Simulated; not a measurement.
The cell is a free-standing honeycomb monolayer of BeTe; cell and atoms were relaxed with r2SCAN. The sheet's in-plane cell has a = 4.023 Å, b = 4.023 Å (γ = 120.0°), and its outermost atoms lie 0.00 Å apart along the normal. Be has 3 Te at 2.32 Å; Te has 3 Be at 2.32 Å.

```cif
data_structure
_symmetry_space_group_name_H-M 'P 1'
_symmetry_Int_Tables_number 1
_cell_length_a 4.0229
_cell_length_b 4.0229
_cell_length_c 24.6000
_cell_angle_alpha 90.000
_cell_angle_beta 90.000
_cell_angle_gamma 120.000
_cell_volume 344.79
loop_
_atom_site_label
_atom_site_type_symbol
_atom_site_fract_x
_atom_site_fract_y
_atom_site_fract_z
_atom_site_occupancy
Be1 Be 0.33333 0.66667 0.33329 1
Te1 Te 0.66667 0.33333 0.33338 1
```
Periodic in the plane only; c spans the vacuum.

4 runs of the program on this cell differ in the functional (and in the settings that go with it). Levels are in eV from each run's valence top; v1 is the last filled band, c1 the first empty one.

Run A, mean stress -0.1 N/m (compression positive):

| point | v2 | v1 | c1 | c2 |
| --- | --- | --- | --- | --- |
| Γ | -0.42 | -0.42 | 5.03 | 5.92 |
| M | -1.91 | -0.31 | 4.17 | 4.51 |
| K | -3.61 | 0.00 | 4.14 | 7.37 |

Run B, mean stress +0.1 N/m (compression positive):

| point | v2 | v1 | c1 | c2 |
| --- | --- | --- | --- | --- |
| Γ | -0.46 | -0.46 | 3.79 | 4.86 |
| M | -1.83 | -0.30 | 3.13 | 3.48 |
| K | -3.42 | 0.00 | 3.05 | 6.33 |

Run C, mean stress -0.3 N/m (compression positive):

| point | v2 | v1 | c1 | c2 |
| --- | --- | --- | --- | --- |
| Γ | -0.46 | -0.46 | 5.42 | 6.27 |
| M | -1.97 | -0.32 | 4.67 | 5.06 |
| K | -3.73 | 0.00 | 4.64 | 7.84 |

Run D, mean stress -0.3 N/m (compression positive):

| point | v2 | v1 | c1 | c2 |
| --- | --- | --- | --- | --- |
| Γ | -0.47 | -0.47 | 4.72 | 5.62 |
| M | -1.96 | -0.31 | 3.96 | 4.35 |
| K | -3.68 | 0.00 | 3.93 | 7.13 |

**Question.** Match the runs to PBE, r2SCANh, HSE06, PBE0.

**Answer.** A is r2SCANh, B is PBE, C is PBE0, D is HSE06. In order of the gap: PBE 3.05, HSE06 3.93, r2SCANh 4.14, PBE0 4.64 eV.

Note: simulated data, non-magnetic, for a generated structure that need not be the stable one.

No spin-orbit coupling is included; it can move band edges with weight on the heavy atoms by tenths of an eV.

The stress of a hybrid is loosely converged in these runs.

The meshes of the hybrids are coarse, so their gaps aren't converged to the digits shown.

Wall times with 2 atoms in the input: PBE band structure, 6 s on 2 threads; r2SCAN relaxation, 18 s on one NVIDIA H100 GPU, with 2 threads; HSE06 single point, 37 s on one NVIDIA H100 GPU, with 2 threads; PBE relaxation, 39 s on one NVIDIA H100 GPU, with 2 threads; PBE0 single point, 41 s on one NVIDIA H100 GPU, with 2 threads; r2SCANh single point, 56 s on one NVIDIA H100 GPU, with 2 threads. They ran on 2 threads of AMD EPYC 7R13 (Zen 3), plus one NVIDIA H100 GPU for 5 of the runs. The times give a sense of scale, and aren't a controlled comparison. The hosts were shared, so the times are rough. The program was a development build.
